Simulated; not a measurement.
## Lattice vibrations of SiC at Γ at 5.7 GPa

The calculation used DFT PBEsol, scalar-relativistic, plane waves, PAW. Plane waves to 420 eV; Γ-centred k mesh 16×16×16; Fermi-Dirac smearing of 0.15 eV. No spin polarisation. Phonons by linear response, acoustic sum rule imposed.

The cell is fixed (symmetry leaves no force on the atoms) and stands under 5.7 GPa:
```
CELL_PARAMETERS angstrom
2.59540 0.00000 0.00000
0.00000 2.59540 0.00000
0.00000 0.00000 2.59540
ATOMIC_POSITIONS crystal
Si 0.00000 0.00000 0.00000
C 0.50000 0.50000 0.50000
```

Its imaginary modes show that this cell, the ideal cubic caesium chloride prototype, isn't a minimum of the energy. In a metal, frequencies and elastic constants depend on the k mesh and the smearing, soft modes and shear constants most.

Optical modes at Γ; i marks an imaginary frequency:
```json
{"frequency (cm⁻¹)": "321i", "degeneracy": "3"}
```

3 of the 3 optical modes are unstable, so the structure is a saddle point of the energy and would distort without enlarging its cell.

Cost: 1 run of about 0.14 core-minutes, on Intel Xeon 6975P-C (Granite Rapids) (shared hosts).